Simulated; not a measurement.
Level of theory: DFT PBE, scalar-relativistic, plane waves, PAW. All cells share a 420 eV cutoff and Γ-centred k meshes spaced at most about 0.3 Å⁻¹ (about 0.25 or finer for metals, 2π included). No spin polarisation.

These are static total energies at zero pressure.

Compare these two cells of Hf4Te, each relaxed at this level.

A.

```
Hf Te
1.0
     3.41318    0.00000    0.00000
    -1.70659    2.95590    0.00000
     0.00000    0.00000   23.00415
Hf Te
8 2
Direct
  0.33333 0.66667 0.55397
  0.66667 0.33333 0.44603
  0.33333 0.66667 0.34384
  0.33333 0.66667 0.15616
  0.66667 0.33333 0.65616
  0.66667 0.33333 0.84384
  0.66667 0.33333 0.05398
  0.33333 0.66667 0.94603
  0.00000 0.00000 0.25000
  0.00000 0.00000 0.75000
```

B.

```
Hf Te
1.0
    -3.72552    3.72552    2.01476
     3.72552   -3.72552    2.01476
     3.72552    3.72552   -2.01476
Hf Te
4 1
Direct
  0.59878 0.19355 0.79233
  0.19355 0.40122 0.59478
  0.40122 0.80645 0.20767
  0.80645 0.59878 0.40523
  0.00000 0.00000 0.00000
```

Task: Which would you expect to be lower, and how large is the difference?

Result: A is lower, by 29 meV/atom. A has space group P6_3/mmc (No. 194), 23.2 Å³/atom and no gap on its mesh; B has Hf and Te ordered on fcc sites, space group I4/m (No. 87), 22.4 Å³/atom and no gap. Counting Hf atoms around Te (those within 1.25 times the shortest such distance or 1.15 times the sum of covalent radii, 1.27 where that leaves under three), A has Te 6 and B has Te 12. The lower one is the more open, so pressure narrows the difference. In A, Hf on its first site is surrounded by 6 Hf at 3.07–3.17 Å and 6 Hf at 3.41 Å; around Hf on its second site lie 3 Te at 2.92 Å, 3 Hf at 3.07 Å and 6 Hf at 3.41 Å; Te has 6 Hf at 2.92 Å and 6 Te at 3.41 Å. In B, around Hf lie 9 Hf at 3.05–3.39 Å and 3 Te at 3.13–3.32 Å; Te is surrounded by 12 Hf at 3.13–3.32 Å. Both come from invented guesses. The lowest form computed isn't among them: it has space group P4/nmm (No. 129), 24.3 Å³/atom and lies 55 meV/atom below the best shown.

For metals, differences of a few meV/atom aren't resolved. These runs have no spin–orbit coupling, which can matter for Hf and Te. Cells relaxed within their symmetry can be saddle points. Some candidate types were left out of the draw beforehand, so a known form may be missing.
